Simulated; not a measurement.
# Pressure against volume in TaGe3Pt2

The structure comes from a proposed guess, relaxed at this level; another structure or a mixture of phases may lie lower.

Level of theory: DFT PBE, scalar-relativistic, plane waves, PAW. The final run on the 6-atom cell used 420 eV, a Γ-centred 8×8×6 mesh, 0.10 eV smearing and no spin polarisation.

```cif
data_structure
_symmetry_space_group_name_H-M 'P-4m2'
_symmetry_Int_Tables_number 115
_cell_length_a 4.3647
_cell_length_b 4.3647
_cell_length_c 5.9711
_cell_angle_alpha 90.000
_cell_angle_beta 90.000
_cell_angle_gamma 90.000
_cell_volume 113.75
loop_
_atom_site_label
_atom_site_type_symbol
_atom_site_symmetry_multiplicity
_atom_site_Wyckoff_symbol
_atom_site_fract_x
_atom_site_fract_y
_atom_site_fract_z
_atom_site_occupancy
Ta1 Ta 1 b 0.50000 0.50000 0.00000 1
Ge1 Ge 1 a 0.00000 0.00000 0.00000 1
Ge2 Ge 1 c 0.50000 0.50000 0.50000 1
Ge3 Ge 1 d 0.00000 0.00000 0.50000 1
Pt1 Pt 2 g 0.50000 0.00000 0.76432 1
```

The cell was set to several volumes, with shape and atoms relaxed at each where symmetry leaves them free. Pressure is positive in compression, and energies count from the lowest row. No row has a gap on its mesh.

| row | V (Å³/atom) | P (GPa) | ΔE (meV/atom) |
| --- | --- | --- | --- |
| 1 | 16.684 | 24.13 | 151.7 |
| 2 | 17.253 | 16.42 | 79.9 |
| 3 | 17.821 | ? | ? |
| 4 | 18.390 | 4.53 | 7.9 |
| 5 | 18.959 | 0.02 | 0.0 |
| 6 | 19.528 | -3.75 | 6.9 |
| 7 | 20.096 | -6.86 | 25.9 |
| 8 | 20.855 | -10.16 | 66.6 |

Question: Find B = −V·ΔP/ΔV from rows 4 and 6 and from rows 1 and 2, and from the two its slope B′ and its value B0 at zero pressure.

Answer: Rows 4 and 6 give −(18.390 + 19.528)/2 × (-3.75 − (4.53))/(19.528 − 18.390) = 137.9 GPa at a mean pressure of 0.39 GPa. Rows 1 and 2 give −(16.684 + 17.253)/2 × (16.42 − (24.13))/(17.253 − 16.684) = 229.9 GPa at a mean pressure of 20.27 GPa. So B′ = (229.9 − 137.9)/(20.27 − (0.39)) = 4.63 and B0 = 137.9 − 4.63 × (0.39) = 136.1 GPa. A third-order Birch–Murnaghan fit to all the energies gives B0 = 137.0 GPa and B′ = 5.1.

Question: Estimate the pressure and energy of row 3.

Answer: From row 5, V0 = 18.959 × (1 + (0.02)/136.1) = 18.962 Å³/atom. Murnaghan's form P = (B0/B′)·[(V0/V)^B′ − 1] gives (136.1/4.63) × [(18.962/17.821)^4.63 − 1] = 9.78 GPa; the computed pressure is 9.95 GPa, so the estimate is off by -0.17 GPa. The work of compression from row 4, with the mean of the two pressures, gives ΔE = 7.9 + (9.78 + 4.53)/2 × (18.390 − 17.821)/160.2 × 1000 = 33.3 meV/atom (1 eV/Å³ = 160.2 GPa); the computed value is 33.4 meV/atom.

Spin–orbit coupling, which can matter for Pt and Ta, is left out. All volumes keep the k mesh of the relaxed cell. A later test with randomly moved atoms came back to the same energy, though modes that don't fit the test's cell weren't probed.

Wall time of the runs with 6 atoms in the input, where recorded: PBE cell relaxation (2 runs), 38 s to 2.6 min each; PBE fixed-volume relaxation (7 runs), 1.7 to 2.1 min each. They ran on one thread of Intel Xeon Platinum 8375C (Ice Lake). Launch command: `dft run input.yaml --threads 1 --pin off --max-ram 2560MiB --backend cpu --events-out ev --progress --plain --runs-dir out`. This isn't a like-for-like benchmark. The hosts were shared, so the times are rough. The program was a development build.
